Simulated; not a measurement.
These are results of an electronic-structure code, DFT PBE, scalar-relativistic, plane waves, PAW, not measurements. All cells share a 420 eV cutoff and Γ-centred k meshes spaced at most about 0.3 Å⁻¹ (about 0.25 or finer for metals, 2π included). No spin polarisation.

Energies over the elements count from the elements' standard structures at the same level (O₂ as a molecule), with no fitted energy shifts.

These are static total energies at zero pressure. The comparison covers the computed candidates alone. These runs have no spin–orbit coupling, which can matter for Bi and Ta.

A search for Ta2Bi2O gave 7 distinct relaxed structures. Coordination counts Bi or Ta atoms around O (for each partner element, those within 1.25 times its shortest distance or 1.15 times the sum of covalent radii, where it is the nearest in units of that sum or under 1.3; a plus sign parts groups by distance over the sum of covalent radii). Cells relaxed within their symmetry can be saddle points.

Task: What is the best candidate for Ta2Bi2O?

Result: The one with space group I4/mmm (No. 139), reached from: a cell proposed by chemical analogy. It has a = 4.129 Å, c = 14.610 Å, 24.9 Å³/atom, no gap on the mesh. Ta has 2 O at 2.06 Å, 4 Ta at 2.92 Å and 4 Bi at 3.06 Å; Bi has 4 Ta at 3.06 Å; around O lie 4 Ta at 2.06 Å. Its energy over the elements is −0.56 eV/atom. It lies below the elements, which doesn't yet make it stable against other compounds or structures. An observed structure of this formula, if there is one, may be missing.

```
Ta Bi O
1.0
    -2.06448    2.06448    7.30502
     2.06448   -2.06448    7.30502
     2.06448    2.06448   -7.30502
Ta Bi O
2 2 1
Direct
  0.50000 0.00000 0.50000
  0.00000 0.50000 0.50000
  0.84523 0.84523 0.00000
  0.15477 0.15477 0.00000
  0.50000 0.50000 0.00000
```

Task: How much higher is the R-3m structure with 21.9 Å³/atom and coordination O 6 (reached from: a cell proposed by chemical analogy)?

Result: 243 meV/atom. It has no gap on its mesh.

Task: How much higher is the P4/mmm structure with 20.6 Å³/atom and coordination O 2+4 (reached from: random cell)?

Result: 0.67 eV/atom. It has no gap on its mesh.
